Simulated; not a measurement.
This guess for CdFeSe3 is about to be relaxed.

```
Cd Fe Se
1.0
     4.63842    0.00000    0.00000
     0.00000    4.63842    0.00000
     0.00000    0.00000    4.63842
Cd Fe Se
1 1 3
Direct
  0.00000 0.00000 0.00000
  0.50000 0.50000 0.50000
  0.50000 0.50000 0.00000
  0.00000 0.50000 0.50000
  0.50000 0.00000 0.50000
```

Level of theory: DFT PBE, scalar-relativistic, plane waves, PAW. Cutoff 420 eV, Gaussian smearing, Γ-centred meshes. Cell and atoms relax first on a coarse mesh and then on a finer one. In between, the cell is made exact in the group found at 0.06 Å. In metals the finer mesh still leaves noise of several meV/atom or more. The steps can't lower the symmetry of their start. Collinear spin, starting moments Fe 4.0 μB.

A guess keeps its type if space group and coordination stay and the shape of the cell changes little (axis ratios within about 15 %, angles within 6°); the volume may change.

Q: Does this structure survive the relaxation?

A: It keeps its type: symmetry leaves only the cell edge free. The symmetry stays Pm-3m (No. 221). The end has the cubic perovskite type. The volume per atom grows by 12.0 %, from 20.0 to 22.3 Å³. The shortest distance goes from 2.32 Å (Fe–Se) to 2.41 Å (Fe–Se). Counting neighbours within 15 % of an atom's shortest distance, the start has Cd 12, Fe 6, Se 2 and the end Cd 12, Fe 6, Se 2.

Energies over the elements count from the elements' standard structures at the same level, with no fitted energy shifts.

Q: At what energy does it end?

A: +0.19 eV/atom. A positive value: parting into the elements would lower its energy.

The last run used collinear spin, an 8×8×8 mesh for its 5-atom cell and Gaussian smearing of 0.10 eV. No Hubbard U is applied to the 3d shell of Fe. The reference form of Se is held partly by dispersion forces, which this level lacks. The magnetic state reached may not be the lowest. A structure relaxed within its symmetry needn't be a true minimum.

Wall-clock times with 5 atoms in the input, where recorded: PBE single point, 11 s; PBE cell relaxation (2 runs), 36 s to 1.9 min each. They ran on one thread of Arm Neoverse V2. Launch command: `dft run input.yaml --threads 1 --pin off --max-ram 2048MiB --backend cpu --events-out ev --progress --plain --runs-dir out`. The times give a sense of scale, and aren't a controlled comparison. The hosts were shared with other jobs. The program was a development build.
